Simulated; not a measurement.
# EuSe (WC type): a single-point run

Aim: a sound single-point run of EuSe (WC type). The structure is shown as the input types it.

Program: an electronic-structure code. Level of theory: DFT PBE, scalar-relativistic, plane waves, PAW. These are calculated values, not measurements.

2 further runs of the same task are left out: 1 that didn't finish, 1 set aside as unsound or not needed. Runs told in other sessions of the task aren't counted.

## 1. The system as given

Symmetry: P-6m2, No. 187, hexagonal system. Conventional cell: a = 4.181 Å, b = 4.181 Å, c = 3.861 Å, α = 90.00°, β = 90.00°, γ = 120.00°. Around Eu (site symmetry -6m2) lie 6 Se at 3.09 Å. Se (site symmetry -6m2) has 6 Eu at 3.09 Å in its first shell of neighbours.

As a file:

```
Eu Se
1.0
     4.18098    0.00000    0.00000
    -2.09049    3.62083    0.00000
     0.00000    0.00000    3.86082
Eu Se
1 1
Direct
  0.00000 0.00000 0.00000
  0.66667 0.33333 0.50000
```

## 2. The run

input.yaml reads:

```yaml
crystal:
  lattice:
    - [4.180976344632, 0.0, 0.0]
    - [-2.090488172316, 3.620831727073, 0.0]
    - [0.0, 0.0, 3.8608232693]
  atoms:
    - { symbol: Eu, position: [-3.700743415525e-17, 0.0, 0.0], spin: 7.0 }
    - { symbol: Se, position: [0.6666666666667, 0.3333333333333, 0.5] }
basis:
  ecutwfc: 420
  ecutrho_ratio: 2
kpoints:
  mp_grid: { grid: [10, 10, 8] }
hamiltonian:
  xc: pbe
scf:
  occupations: { method: gaussian, width: 0.05 }
  max_iter: 100
output:
  forces: true
  stress: true
magnetization:
  spin_polarized: true
```

Command:

```bash
$ dft run input.yaml --threads 2 --pin off --max-ram 2662MiB --backend cpu --events-out ev --progress --plain --runs-dir out
```

Q: Will this input give a usable result? If not, why, and what should change?

The run converged and reported no error, with warnings (cutoff below recommended). Its log warns: «basis.ecutrho_ratio = 2 (ecutrho = 840 eV) is below the records' recommended 1680 eV»

Look at the input: basis.ecutrho_ratio is 2. The grid or cutoff for the density and potential is too coarse for the wavefunction basis: a density holds Fourier components up to twice the waves' wavevector.

Run again and compare: set basis.ecutrho_ratio to 4.

Of two timed runs behind this (inputs of 2 atoms), the shorter took 17 s of wall time and the longer 61 s, on 2 threads of Arm Neoverse V1. The hosts were shared, so the times are rough. The program was a development build.
